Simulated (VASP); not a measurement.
# CuH3 (Fm-3m) in VASP: notebook

One crystal, CuH3, is run at these levels: PBE; tasks: single point, relaxation of cell and atoms.

All numbers are computed with VASP 6.6.1; they aren't measurements. Logs are shortened: lines on timing, memory, paths and dates and some standing lists are left out, and cuts for length are marked.

## Step 1: Starting point

The structure is cubic, space group Fm-3m (No. 225). Conventional cell: a = 5.553 Å, b = 5.553 Å, c = 5.553 Å, α = 90.00°, β = 90.00°, γ = 90.00°. Cu (site symmetry -43m) has 12 H at 1.97 Å as nearest neighbours. H (site symmetry 4mm) has 4 H at 1.77 Å and 4 Cu at 1.97 Å as nearest neighbours.

The cell was built by a generator and needn't be a form met in nature.

## Step 2: Single point, PBE

INCAR

```
  PREC = Accurate
  ENCUT = 520
  EDIFF = 1E-7
  ISMEAR = 0
  SIGMA = 0.1
  LREAL = F
  LASPH = T
  NELM = 80
  ALGO = Normal
  ISIF = 2
  LWAVE = F
  LCHARG = F
  GGA = PE
  NBANDS = 24
```

KPOINTS

```
regular mesh
0
Gamma
  12 12 12
```

POSCAR

```
CuH3
1.0
    0.0000000000      2.7766983841      2.7766983841
    2.7766983841      0.0000000000      2.7766983841
    2.7766983841      2.7766983841      0.0000000000
Cu H
2 6
Direct
    0.2500000000      0.2500000000      0.2500000000
    0.7500000000      0.7500000000      0.7500000000
    0.7748103011      0.2251896989      0.2251896989
    0.2251896989      0.7748103011      0.7748103011
    0.2251896989      0.7748103011      0.2251896989
    0.7748103011      0.2251896989      0.7748103011
    0.2251896989      0.2251896989      0.7748103011
    0.7748103011      0.7748103011      0.2251896989
```

Potentials or basis: VASP PAW PBE potentials, release 64 (Cu, H).

Launch:

```sh
cat potpaw_PBE.64/Cu/POTCAR potpaw_PBE.64/H/POTCAR > POTCAR
mpirun -np 1 vasp_std > vasp.out
```

OUTCAR:

```text
PREC = Accurate
   ENCUT = 520
   EDIFF = 1E-7
   ISMEAR = 0
   LREAL = F
   LASPH = T
   NELM = 80
   ISIF = 2
   GGA = PE

 ion  position               nearest neighbor table
   1  0.250  0.250  0.250-   2 2.78   2 2.78   2 2.78   2 2.78   2 2.78   2 2.78
   2  0.750  0.750  0.750-   1 2.78   1 2.78   1 2.78   1 2.78   1 2.78   1 2.78
   3  0.775  0.225  0.225-
   4  0.225  0.775  0.775-
   5  0.225  0.775  0.225-
   6  0.775  0.225  0.775-
   7  0.225  0.225  0.775-
   8  0.775  0.775  0.225-

  LATTYP: Found a face centered cubic cell.
 ALAT       =     5.5533967682

  Lattice vectors:

 A1 = (   0.0000000000,   2.7766983841,   2.7766983841)
 A2 = (   2.7766983841,   0.0000000000,   2.7766983841)
 A3 = (   2.7766983841,   2.7766983841,   0.0000000000)

Analysis of symmetry for initial positions (statically):
=====================================================================
 Subroutine PRICEL returns:
 Original cell was already a primitive cell.

 Routine SETGRP: Setting up the symmetry group for a
 face centered cubic supercell.

 Subroutine GETGRP returns: Found 48 space group operations
 (whereof 48 operations were pure point group operations)
 out of a pool of 48 trial point group operations.

The static configuration has the point symmetry O_h .

Analysis of symmetry for dynamics (positions and initial velocities):
=====================================================================
 Subroutine PRICEL returns:
 Original cell was already a primitive cell.

 Routine SETGRP: Setting up the symmetry group for a
 face centered cubic supercell.

 Subroutine GETGRP returns: Found 48 space group operations
 (whereof 48 operations were pure point group operations)
 out of a pool of 48 trial point group operations.

The dynamic configuration has the point symmetry O_h .

 Subroutine INISYM returns: Found 48 space group operations
 (whereof 48 operations are pure point group operations),
 and found     1 'primitive' translations

----------------------------------------------------------------------------------------

                                     Primitive cell

  volume of cell :      42.8170

  direct lattice vectors                    reciprocal lattice vectors
     0.000000000  2.776698384  2.776698384    -0.180069972  0.180069972  0.180069972
     2.776698384  0.000000000  2.776698384     0.180069972 -0.180069972  0.180069972
     2.776698384  2.776698384  0.000000000     0.180069972  0.180069972 -0.180069972

  length of vectors
     3.926844513  3.926844513  3.926844513     0.311890340  0.311890340  0.311890340

  position of ions in fractional coordinates (direct lattice)
     0.250000000  0.250000000  0.250000000
     0.750000000  0.750000000  0.750000000
     0.774810301  0.225189699  0.225189699
     0.225189699  0.774810301  0.774810301
     0.225189699  0.774810301  0.225189699
     0.774810301  0.225189699  0.774810301
     0.225189699  0.225189699  0.774810301
     0.774810301  0.774810301  0.225189699

  ion indices of the primitive-cell ions
   primitive index   ion index
                 1           1
                 2           2
                 3           3
                 4           4
                 5           5
                 6           6
                 7           7
                 8           8

----------------------------------------------------------------------------------------

 KPOINTS: regular mesh

Automatic generation of k-mesh.
 Grid dimensions read from file:
 generate k-points for:   12   12   12

 Generating k-lattice:

  Cartesian coordinates                     Fractional coordinates (reciprocal lattice)
    -0.015005831  0.015005831  0.015005831     0.083333333  0.000000000  0.000000000
     0.015005831 -0.015005831  0.015005831     0.000000000  0.083333333  0.000000000
     0.015005831  0.015005831 -0.015005831     0.000000000  0.000000000  0.083333333

  Length of vectors
     0.025990862  0.025990862  0.025990862

  Shift w.r.t. Gamma in fractional coordinates (k-lattice)
     0.000000000  0.000000000  0.000000000

 Subroutine IBZKPT returns following result:
 ===========================================

 Found     72 irreducible k-points:

 Following reciprocal coordinates:
            Coordinates               Weight
  0.000000  0.000000  0.000000      1.000000
  0.083333  0.000000  0.000000      8.000000
  0.166667  0.000000  0.000000      8.000000
  0.250000  0.000000  0.000000      8.000000
  0.333333  0.000000  0.000000      8.000000
  0.416667  0.000000  0.000000      8.000000
[... 16 lines left out ...]
  0.500000  0.166667  0.000000     24.000000
 -0.416667  0.166667  0.000000     24.000000
 [... further k-points ...]
   k-points           NKPTS =     72   k-points in BZ     NKDIM =     72   number of bands    NBANDS=     24
   number of dos      NEDOS =    301   number of ions     NIONS =      8
   total plane-waves  NPLWV =  27000
   dimension x,y,z NGX =    30 NGY =   30 NGZ =   30
   dimension x,y,z NGXF=    60 NGYF=   60 NGZF=   60
   ions per type =               2   6
   NGX,Y,Z   is equivalent  to a cutoff of  12.70, 12.70, 12.70 a.u.
   NGXF,Y,Z  is equivalent  to a cutoff of  25.40, 25.40, 25.40 a.u.
 SYSTEM =  unknown system
   PREC   = accura    normal or accurate (medium, high low for compatibility)
   ISTART =      0    job   : 0-new  1-cont  2-samecut
   ICHARG =      2    charge: 1-file 2-atom 10-const
   ISPIN  =      1    spin polarized calculation?
   LNONCOLLINEAR =      F non collinear calculations
   LSORBIT =      F    spin-orbit coupling
   LASPH  =      T    aspherical Exc in radial PAW
   ENCUT  =  520.0 eV  38.22 Ry    6.18 a.u.   7.30  7.30  7.30*2*pi/ulx,y,z
   NELM   =     80;   NELMIN=  2; NELMDL= -5     # of ELM steps
   EDIFF  = 0.1E-06   stopping-criterion for ELM
   LREAL  =      F    real-space projection
   EDIFFG = 0.1E-05   stopping-criterion for IOM
   NSW    =      0    number of steps for IOM
   IBRION =     -1    ionic relax: 0-MD 1-quasi-New 2-CG
   NFREE  =      0    steps in history (QN), initial steepest desc. (CG)
   ISIF   =      2    stress and relaxation
   ISYM   =      2    0-nonsym 1-usesym 2-fastsym
   POTIM  = 0.5000    time-step for ionic-motion
   TEBEG  =    0.0;   TEEND  =   0.0 temperature during run
   PSTRESS=    0.0 pullay stress
   NELECT =      28.0000    total number of electrons
   NUPDOWN=      -1.0000    fix difference up-down
   EMIN   =  10.00;   EMAX   =-10.00  energy-range for DOS
   EFERMI =   0.00;   METHOD = LEGACY
   ISMEAR =     0;   SIGMA  =   0.10  broadening in eV -4-tet -1-fermi 0-gaus
   EFERMI_NEDOS =   21; number of points for ismear=-14 and -15
   IALGO  =     38    algorithm
   IMIX   =      4    mixing-type and parameters
     AMIX     =   0.40;   BMIX     =  1.00
     AMIX_MAG =   1.60;   BMIX_MAG =  1.00
  volume/ion in A,a.u.               =       5.35        36.12
  Fermi-wavevector in a.u.,A,eV,Ry     =   1.420983  2.685268 27.472774  2.019192
  Thomas-Fermi vector in A             =   2.541841
   LORBIT       =      0    0 simple, 1 ext, 2 COOP (PROOUT), +10 PAW based schemes
   GGA     = PE    functional components
   LHFCALC =     F    Hartree Fock is set to
   AEXX    =    0.0000 exact exchange contribution
   IVDW    =     0    specifies the selected vdW correction
   LEPSILON=     F    determine dielectric tensor
   LRPA    =     F    only Hartree local field effects (RPA)
 non-spin polarized calculation
 Gauss-broadening in eV      SIGMA  =   0.10
  energy-cutoff  :      520.00
  volume of cell :       42.82
 maximum number of plane-waves:      1179
 NGX is ok and might be reduce to    30
   NGX = 15   NGY = 15   NGZ = 15

 number of electron      27.9999986 magnetization

 Free energy of the ion-electron system (eV)
  ---------------------------------------------------
  ext. energy  EPLUGINS =         0.00000000
  ---------------------------------------------------
  free energy    TOTEN  =       -22.42376698 eV

  energy without entropy =      -22.41810984  energy(sigma->0) =      -22.42093841

 E-fermi :   6.2792     XC(G=0): -11.7783

 val. band max:        6.2616554442   @ k =   0.5000   0.3333   0.0000
 cond. band min:       6.2805572172   @ k =   0.1667   0.0000   0.0000
 fundamental gap:      0.0189017731
 Fermi energy:         6.2791675623

 k-point     1 :       0.0000    0.0000    0.0000
  band No.  band energies     occupation
      1      -7.5458      2.00000
      2      -0.4961      2.00000
      3      -0.4961      2.00000
      4      -0.4961      2.00000
      5       0.5142      2.00000
      6       0.5142      2.00000
[... 16 lines left out ...]
     23      14.3086      0.00000
     24      14.3086      0.00000

 k-point     2 :       0.0833    0.0000    0.0000
  band No.  band energies     occupation
      1      -7.4493      2.00000
      2      -0.5794      2.00000
      3      -0.4500      2.00000
      4      -0.4500      2.00000
      5       0.5305      2.00000
      6       0.5305      2.00000
[... 16 lines left out ...]
     23      14.7524      0.00000
     24      14.7524      0.00000

 k-point     3 :       0.1667    0.0000    0.0000
  band No.  band energies     occupation
      1      -7.1610      2.00000
      2      -0.8474      2.00000
      3      -0.3163      2.00000
      4      -0.3163      2.00000
      5       0.5794      2.00000
      6       0.5794      2.00000
[... 16 lines left out ...]
     23      15.7949      0.00000
     24      16.1265      0.00000
[... 514 lines left out ...]
 k-point    23 :       0.5000    0.1667    0.0000
  band No.  band energies     occupation
      1      -4.7953      2.00000
      2      -2.9445      2.00000
      3      -0.1003      2.00000
      4       0.4206      2.00000
      5       0.5683      2.00000
      6       1.0939      2.00000
[... 16 lines left out ...]
     23      19.0155      0.00000
     24      21.9502      0.00000

 k-point    24 :      -0.4167    0.1667    0.0000
  band No.  band energies     occupation
      1      -4.6263      2.00000
      2      -3.1260      2.00000
      3      -0.2212      2.00000
      4       0.4865      2.00000
      5       0.6813      2.00000
      6       1.0608      2.00000
[... 16 lines left out ...]
     23      19.8766      0.00000
     24      21.2309      0.00000

 [... further k-points ...]

------------------------ aborting loop because EDIFF is reached ----------------------------------------

  FORCE on cell =-STRESS in cart. coord.  units (eV):
  Direction    XX          YY          ZZ          XY          YZ          ZX
  --------------------------------------------------------------------------------------
  -------------------------------------------------------------------------------------
  Total       -0.0288699     -0.0288699     -0.0288699      0.0000000      0.0000000     -0.0000000
  in kB       -1.0802890     -1.0802890     -1.0802890      0.0000000      0.0000000     -0.0000000
  external PRESSURE =      -1.0802890 kB  Pullay stress =       0.0000000 kB

 VOLUME and BASIS-vectors are now :
 -----------------------------------------------------------------------------
  energy-cutoff  :      520.00
  volume of cell :       42.82
      direct lattice vectors                 reciprocal lattice vectors
     0.000000000  2.776698384  2.776698384    -0.180069972  0.180069972  0.180069972
     2.776698384  0.000000000  2.776698384     0.180069972 -0.180069972  0.180069972
     2.776698384  2.776698384  0.000000000     0.180069972  0.180069972 -0.180069972

 POSITION                                       TOTAL-FORCE (eV/Angst)
 -----------------------------------------------------------------------------------
      1.38835      1.38835      1.38835         0.000000     -0.000000     -0.000000
      4.16505      4.16505      4.16505        -0.000000     -0.000000      0.000000
      1.25057      2.77670      2.77670        -0.007029     -0.000000      0.000000
      4.30283      2.77670      2.77670         0.007029     -0.000000      0.000000
      2.77670      1.25057      2.77670         0.000000     -0.007029      0.000000
      2.77670      4.30283      2.77670         0.000000      0.007029      0.000000
      2.77670      2.77670      1.25057         0.000000     -0.000000     -0.007029
      2.77670      2.77670      4.30283         0.000000     -0.000000      0.007029
 -----------------------------------------------------------------------------------
    total drift:                               -0.000000      0.000000      0.000000

  FREE ENERGIE OF THE ION-ELECTRON SYSTEM (eV)
  ---------------------------------------------------
  free  energy   TOTEN  =       -22.4237669818 eV

  energy  without entropy=      -22.4181098369  energy(sigma->0) =      -22.42093841
```

It took 40 s on 1 thread of Intel Xeon 6975P-C (Granite Rapids), shared host; peak memory 0.2 GiB.

Results:

```yaml
Free_energy: -22.4238 eV
Pressure: -0.1 GPa
Largest_force: 0.007 eV/Å
Band_gap_on_the_k_mesh: none (metal or under the smearing width)
```

Forces in eV/Å, atoms in the order of the input:
```
Cu   0.000  0.000  0.000
Cu   0.000  0.000  0.000
H   -0.007  0.000  0.000
H    0.007  0.000  0.000
H    0.000 -0.007  0.000
H    0.000  0.007  0.000
H    0.000  0.000 -0.007
H    0.000  0.000  0.007
```

## Step 3: Relaxation of cell and atoms, PBE

This run uses another cell than the first one, of 5.37 Å³/atom, 1.003 times its volume.

INCAR

```
PREC = Accurate
ENCUT = 600
EDIFF = 1E-6
ISMEAR = 0
SIGMA = 0.1
LREAL = F
LASPH = T
NELM = 80
ALGO = Normal
ISIF = 3
LWAVE = F
LCHARG = F
GGA = PE
IBRION = 2
NSW = 100
EDIFFG = -0.01
```

KPOINTS is that of step 2.

POSCAR

```
CuH3
1.0
    0.0000000000      2.7793681742      2.7793681742
    2.7793681742      0.0000000000      2.7793681742
    2.7793681742      2.7793681742      0.0000000000
Cu H
2 6
Direct
    0.2500000000      0.2500000000      0.2500000000
    0.7500000000      0.7500000000      0.7500000000
    0.7777517699      0.2222482301      0.2222482301
    0.2222482301      0.7777517699      0.7777517699
    0.2222482301      0.7777517699      0.2222482301
    0.7777517699      0.2222482301      0.7777517699
    0.2222482301      0.2222482301      0.7777517699
    0.7777517699      0.7777517699      0.2222482301
```

Potentials or basis: VASP PAW PBE potentials, release 64 (Cu, H).

Launch:

```sh
cat potpaw_PBE.64/Cu/POTCAR potpaw_PBE.64/H/POTCAR > POTCAR
mpirun -np 1 vasp_std > vasp.out
```

Run time: 28 s. Hardware: 1 thread of Intel Xeon 6975P-C (Granite Rapids), shared host; peak memory 0.21 GiB.

It converged, with:

```yaml
Free_energy: -22.4254 eV
Pressure_after_relaxing: -0.1 GPa
Band_gap_on_the_k_mesh: none (metal or under the smearing width)
```

Forces in eV/Å, atoms in the order of the input:
```
Cu   0.000  0.000  0.000
Cu   0.000  0.000  0.000
H    0.003  0.000  0.000
H   -0.003  0.000  0.000
H    0.000  0.003  0.000
H    0.000 -0.003  0.000
H    0.000  0.000  0.003
H    0.000  0.000 -0.003
```

Final structure:
```cif
data_structure
_symmetry_space_group_name_H-M 'P 1'
_symmetry_Int_Tables_number 1
_cell_length_a 3.9306
_cell_length_b 3.9306
_cell_length_c 3.9306
_cell_angle_alpha 60.000
_cell_angle_beta 60.000
_cell_angle_gamma 60.000
_cell_volume 42.94
loop_
_atom_site_label
_atom_site_type_symbol
_atom_site_fract_x
_atom_site_fract_y
_atom_site_fract_z
_atom_site_occupancy
Cu1 Cu 0.25000 0.25000 0.25000 1
Cu2 Cu 0.75000 0.75000 0.75000 1
H1 H 0.77775 0.22225 0.22225 1
H2 H 0.22225 0.77775 0.77775 1
H3 H 0.22225 0.77775 0.22225 1
H4 H 0.77775 0.22225 0.77775 1
H5 H 0.22225 0.22225 0.77775 1
H6 H 0.77775 0.77775 0.22225 1
```

Levels at points of the mesh, in eV from the Fermi level:
| k point | band 11 | band 12 | band 13 | band 14 | band 15 | band 16 | band 17 | band 18 |
| --- | --- | --- | --- | --- | --- | --- | --- | --- |
| (0.00, 0.00, 0.00) | -3.44 | 0.58 | 0.58 | 0.58 | 2.83 | 2.83 | 2.83 | 3.20 |
| (0.50, 0.00, 0.00) | -4.19 | -4.11 | -0.72 | -0.72 | 0.25 | 0.25 | 2.89 | 4.99 |
| (0.50, 0.50, 0.00) | -4.21 | -3.78 | -3.46 | -2.94 | -0.31 | 1.18 | 2.53 | 9.96 |

Caveat: the relaxation stopped at its first step, so nothing moved.

## Step 4: Single point, PBE

This run uses another cell than the first one, of 9.19 Å³/atom, 1.717 times its volume.

INCAR

```
SYSTEM = CuH3
PREC = Accurate
ENCUT = 520
EDIFF = 1E-7
ISMEAR = 0
SIGMA = 0.1
LREAL = .FALSE.
LASPH = .TRUE.
NELM = 100
ALGO = Normal
ISIF = 2
LWAVE = .FALSE.
LCHARG = .TRUE.
GGA = PE
LELF = .TRUE.
LVHAR = .TRUE.
NBANDS = 24
```

KPOINTS

```
Automatic mesh
0
G
  4 4 4
  0 0 0
```

POSCAR

```
CuH3
1.0
    0.0000000000      3.3247642500      3.3247642500
    3.3247642500      0.0000000000      3.3247642500
    3.3247642500      3.3247642500      0.0000000000
Cu H
2 6
Direct
    0.2500000000      0.2500000000      0.2500000000
    0.7500000000      0.7500000000      0.7500000000
    0.7891005200      0.2108994800      0.2108994800
    0.2108994800      0.7891005200      0.7891005200
    0.2108994800      0.7891005200      0.2108994800
    0.7891005200      0.2108994800      0.7891005200
    0.2108994800      0.2108994800      0.7891005200
    0.7891005200      0.7891005200      0.2108994800
```

Launch:

```sh
cat potpaw_PBE.64/Cu/POTCAR potpaw_PBE.64/H/POTCAR > POTCAR
mpirun -np 1 vasp_std > vasp.out
```

Wall time 10 s (1 thread of Intel Xeon 6975P-C (Granite Rapids), shared host); peak memory 0.2 GiB.

It converged, with:

```yaml
Free_energy: -19.0817 eV
Pressure: -22.0 GPa
Largest_force: 0.324 eV/Å
Band_gap_on_the_k_mesh: none (metal or under the smearing width)
```

Forces in eV/Å, atoms in the order of the input:
```
Cu   0.000  0.000  0.000
Cu   0.000  0.000  0.000
H   -0.324  0.000  0.000
H    0.324  0.000  0.000
H    0.000 -0.324  0.000
H    0.000  0.324  0.000
H    0.000  0.000 -0.324
H    0.000  0.000  0.324
```

Levels at points of the mesh, in eV from the Fermi level:
```csv
k point,band 10,band 11,band 12,band 13,band 14,band 15,band 16,band 17,band 18,band 19
"(0.00, 0.00, 0.00)",-2.12,-2.12,0.13,0.13,0.13,2.10,2.10,3.30,3.30,3.30
"(0.50, 0.00, 0.00)",-2.46,-2.42,-2.37,-0.54,-0.54,0.58,0.58,1.85,3.81,7.04
"(0.50, 0.50, 0.00)",-2.39,-2.39,-2.26,-2.13,-1.89,-0.13,0.70,1.98,5.77,8.72
```

Caveat: the k mesh is coarse (spacing up to 0.41 Å⁻¹), so the values aren't converged; so large a pressure means that the cell lies far from this level's equilibrium, or that cutoff or potentials fall short.

## Step 5: Summary

| task | cell | k mesh | cutoff (eV) | mesh quality | gap on the mesh (eV) | pressure (GPa) | largest force (eV/Å) |
| --- | --- | --- | --- | --- | --- | --- | --- |
| single point | Fm-3m, 5.35 Å³/atom | 12 × 12 × 12 | 520 | not flagged | none | -0.1 | 0.01 |
| relaxation of cell and atoms | relaxed | 12 × 12 × 12 | 600 | not flagged | none | -0.1 | - |
| single point | Fm-3m, 9.19 Å³/atom | 4 × 4 × 4 | 520 | coarse | none | -22.0 | 0.32 |

Alike in all rows: level PBE; potentials or basis VASP PAW PBE potentials, release 64 (Cu, H); no spin polarisation; smearing gaussian 0.1 eV.

Caveats: some runs use coarse meshes; the relaxation stopped at its first step, so nothing moved (some runs); so large a pressure means that the cell lies far from this level's equilibrium, or that cutoff or potentials fall short (some runs).

Absolute energies hang on the potentials; compare differences alone.
